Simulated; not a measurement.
Theory: DFT PBE, scalar-relativistic, plane waves, PAW. Settings: cutoff 420 eV, Γ-centred meshes spaced at most about 0.3 Å⁻¹, and about 0.25 Å⁻¹ or finer for metals (2π included), Gaussian smearing. No spin polarisation.

Each guess is relaxed in cell and atoms at zero pressure, on a coarse mesh first where it starts far from rest and then on a converged one. The steps can't lower the symmetry of the start, but it can rise. Energies are static (0 K, no zero-point motion).

Two unrelaxed guesses for Yb₂B₂Mo:

Guess 1.

```
CELL_PARAMETERS angstrom
4.20175 0.00000 0.00000
-2.10088 3.63883 0.00000
0.00000 0.00000 6.29372
ATOMIC_POSITIONS crystal
Yb 0.66667 0.33333 0.50000
Yb 0.33333 0.66667 0.00000
B 0.00000 0.00000 0.50000
B 0.66667 0.33333 0.00000
Mo 0.00000 0.00000 0.00000
```

Guess 2.

```
CELL_PARAMETERS angstrom
-1.81887 1.81887 6.03589
1.81887 -1.81887 6.03589
1.81887 1.81887 -6.03589
ATOMIC_POSITIONS crystal
Yb 0.65834 0.65834 0.00000
Yb 0.34166 0.34166 0.00000
B 0.85725 0.85725 0.00000
B 0.14275 0.14275 0.00000
Mo 0.00000 0.00000 0.00000
```

**Question.** Where do they end, and which end is lower?

**Answer.** Guess 1 ends lower, by 15 meV/atom. Guess 1: P-6m2 at 19.2 Å³/atom → P-6m2 at 16.6 Å³/atom; Guess 2: I4/mmm at 16.0 Å³/atom → I4/mmm at 18.3 Å³/atom. Counting B atoms around Mo and Yb (those within 1.25 times the shortest such distance or 1.15 times the sum of covalent radii, 1.27 where that leaves under three; a plus sign parts nearer from farther groups; a slash parts the counts of unlike sites), the end of guess 1 has Yb 3/2+3, Mo 2+3 and the end of guess 2 has Yb 5, Mo 2. End of guess 1. Conventional cell: a = 4.519 Å, c = 4.686 Å. Around Yb on its first site lie 2 B at 2.34 Å, 3 B at 2.61 Å, 6 Yb at 3.51 Å and 6 Mo at 3.51 Å; B on its first site has 2 Mo at 2.34 Å and 3 Yb at 2.61 Å; Mo has 2 B at 2.34 Å, 3 B at 2.61 Å, 3 Yb at 2.61 Å and 6 Yb at 3.51 Å; 2 more sites not described. End of guess 2. Conventional cell: a = 3.696 Å, c = 13.384 Å. Around Yb lie 5 B at 2.61–2.72 Å and 4 Mo at 3.26 Å; B has 1 Mo at 2.02 Å and 5 Yb at 2.61–2.72 Å; Mo has 2 B at 2.02 Å and 8 Yb at 3.26 Å.

Ends held by symmetry can be saddle points. Neither end is the lowest form computed: that has space group P-3m1 (No. 164) and lies 0.40 eV/atom below the better end. Even the lowest of the cells shown lies +0.42 eV/atom against the elements. For metals, differences of a few meV/atom aren't resolved. The 4f shell of Yb is treated without a Hubbard U.

Some types were kept out of the candidates beforehand, so the set may lack a known form.
